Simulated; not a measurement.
All numbers below come from an electronic-structure code, DFT PBE, scalar-relativistic, plane waves, PAW. Cutoff 420 eV, Γ-centred meshes of about 0.25 Å⁻¹ or finer for metals and 0.3 Å⁻¹ for insulators (2π included), Gaussian smearing. No spin polarisation.

Temperature and zero-point effects are left out.

Compare these two cells of Si₄B, each relaxed at this level.

1. Space group I4_1/a (No. 88), tetragonal, a = 8.161 Å, c = 5.114 Å. Around Si lie 1 B at 2.03 Å and 3 Si at 2.37–2.38 Å; B is surrounded by 4 Si at 2.03 Å.

2. Space group Immm (No. 71), orthorhombic, a = 3.876 Å, b = 5.227 Å, c = 8.492 Å. Si has 1 B at 2.01 Å and 3 Si at 2.38–2.41 Å; around B lie 4 Si at 2.01 Å.

Problem. Which would you expect to be lower, and how large is the difference?

Solution. Cell 1 is lower, by 291 meV/atom. Cell 1 has Si and B ordered on diamond sites, space group I4_1/a (No. 88), 17.0 Å³/atom and no gap on its mesh; cell 2 has space group Immm (No. 71), 17.2 Å³/atom and no gap. Cell 1 holds Si–Si bonds in all directions (shortest 2.37 Å); cell 2 holds Si–Si nets (shortest 2.38 Å). Even the lower one lies +0.14 eV/atom against the reference forms of the elements (uncorrected), so neither is stable at this level. Both come from trial cells of a structure search.

With atoms moved at random, cell 1 came back. Cell 2 had no clear such test and can be a saddle point.

Wall-clock times, where recorded: PBE cell relaxation (2 runs, 5 to 10 atoms), 31 to 52 s each on one thread; PBE phonon run, 14 min on 3 threads. They ran on Intel Xeon 6975P-C (Granite Rapids). Each time covers all that its run computed. The hosts were shared, so the times are rough. The program was a development build.
